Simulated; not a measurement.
**CdPd3O4: a short molecular-dynamics run**

A trajectory of CdPd3O4, a distorted structure with 16 atoms that was not relaxed first: 20 steps of 1.5 fs at constant energy, with velocities drawn for 300 K.

Program: an electronic-structure code. Level of theory: DFT PBE, plane waves, PAW, scalar-relativistic, no spin polarisation. These are calculated values, not measurements.

## 1. The system as given

The cell holds 16 atoms (Cd2O8Pd6): a = 5.842 Å, b = 5.841 Å, c = 5.924 Å, α = 90.50°, β = 90.45°, γ = 88.89°.

Coordinates:

```cif
data_structure
_symmetry_space_group_name_H-M 'P 1'
_symmetry_Int_Tables_number 1
_cell_length_a 5.8417
_cell_length_b 5.8412
_cell_length_c 5.9240
_cell_angle_alpha 90.500
_cell_angle_beta 90.450
_cell_angle_gamma 88.888
_cell_volume 202.09
loop_
_atom_site_label
_atom_site_type_symbol
_atom_site_fract_x
_atom_site_fract_y
_atom_site_fract_z
_atom_site_occupancy
Cd1 Cd 0.00357 0.99408 0.01852 1
Cd2 Cd 0.51949 0.51371 0.50777 1
Pd1 Pd 0.24619 0.00203 0.51367 1
Pd2 Pd 0.50891 0.73884 0.99514 1
Pd3 Pd 0.77226 0.00436 0.49991 1
Pd4 Pd 0.50434 0.22887 0.00105 1
Pd5 Pd 0.00336 0.49044 0.74098 1
Pd6 Pd 0.00863 0.48589 0.24800 1
O1 O 0.23331 0.25967 0.27024 1
O2 O 0.23865 0.75339 0.74086 1
O3 O 0.74083 0.75442 0.26574 1
O4 O 0.74111 0.23924 0.74954 1
O5 O 0.73540 0.73517 0.75964 1
O6 O 0.73940 0.26324 0.25210 1
O7 O 0.24930 0.25395 0.76023 1
O8 O 0.25934 0.75328 0.25657 1
```

## 2. Dynamics

Contents of input.yaml:

```yaml
crystal:
  lattice:
    - [5.841351, 0.056633, -0.022965]
    - [0.056633, 5.840844, -0.025532]
    - [-0.022965, -0.025532, 5.923853]
  atoms:
    - { symbol: Cd, position: [0.003573, 0.994085, 0.018522] }
    - { symbol: Cd, position: [0.519486, 0.513711, 0.507775] }
    - { symbol: Pd, position: [0.246186, 0.002026, 0.51367] }
    - { symbol: Pd, position: [0.508914, 0.738843, 0.995138] }
    - { symbol: Pd, position: [0.77226, 0.004363, 0.499909] }
    - { symbol: Pd, position: [0.504339, 0.228867, 0.001049] }
    - { symbol: Pd, position: [0.00336, 0.490442, 0.740977] }
    - { symbol: Pd, position: [0.008634, 0.485892, 0.248003] }
    - { symbol: O, position: [0.233308, 0.259666, 0.270243] }
    - { symbol: O, position: [0.238652, 0.753392, 0.740858] }
    - { symbol: O, position: [0.740831, 0.754419, 0.265741] }
    - { symbol: O, position: [0.741105, 0.239238, 0.749539] }
    - { symbol: O, position: [0.735399, 0.735173, 0.759643] }
    - { symbol: O, position: [0.7394, 0.263242, 0.252095] }
    - { symbol: O, position: [0.249299, 0.253948, 0.760228] }
    - { symbol: O, position: [0.259337, 0.753282, 0.256567] }
kpoints:
  mp_grid: { grid: [2, 2, 2] }
magnetization:
  spin_polarized: false
scf:
  occupations: { method: fermi_dirac, width: 0.1 }
  initial_density: { chi_scale: 0.3 }
hamiltonian:
  pseudopotentials: { kind: paw }
  xc: pbe
basis:
  ecutwfc: 420
md:
  timestep: 1.5
  n_steps: 20
  ensemble: nve
  temperature: 300.0
  initial_velocities: maxwell_boltzmann
  seed: 797184
```

On the command line:

```sh
> dft run input.yaml --threads 2 --pin off --max-ram 2560MiB --backend cpu --events-out ev --progress --plain --runs-dir out
```

Before running it: what results should come out? Wanted: temperature, first and last step; temperature, second half; potential energy, second half; largest change of the total energy; mean square displacement, second half.

**Answer**, as computed:

| quantity | value |
| --- | --- |
| length | 20 steps of 1.5 fs |
| temperature, first and last step | 300 and 358 K |
| temperature, second half | mean 555 K, from 358 to 694 K |
| potential energy, second half | -31 meV/atom from the start |
| largest change of the total energy | 0.24 meV/atom |
| mean square displacement, second half | O 0.040, Pd 0.006, Cd 0.002 Å² |

What this shows: The temperature starts at 300 K and averages 555 K in the second half, where it still falls, from 691 to 358 K; the start was no minimum (force components up to 3.4 eV/Å), and the potential energy that it sheds (31 meV/atom) turns into motion. The total energy strays from its start by at most 0.24 meV/atom, 0.4 % of the mean kinetic energy, which is good for a step of 1.5 fs. No atom gets farther than 0.43 Å from its start, with the drift of the whole removed, against a typical distance of 2.0 Å between sites at the start. Settings off the usual here: kpoints.mp_grid.grid, scf.initial_density.chi_scale; they were drawn at random, not all are sound, and the numbers needn't be the system's own. A run of 30 fs with 16 atoms shows the motion but fixes no equilibrium value. The k-mesh is coarse for this cell.

The run behind this (16 atoms in its input) took 88 s of wall time on 2 threads (processor not recorded). The program was a development build.
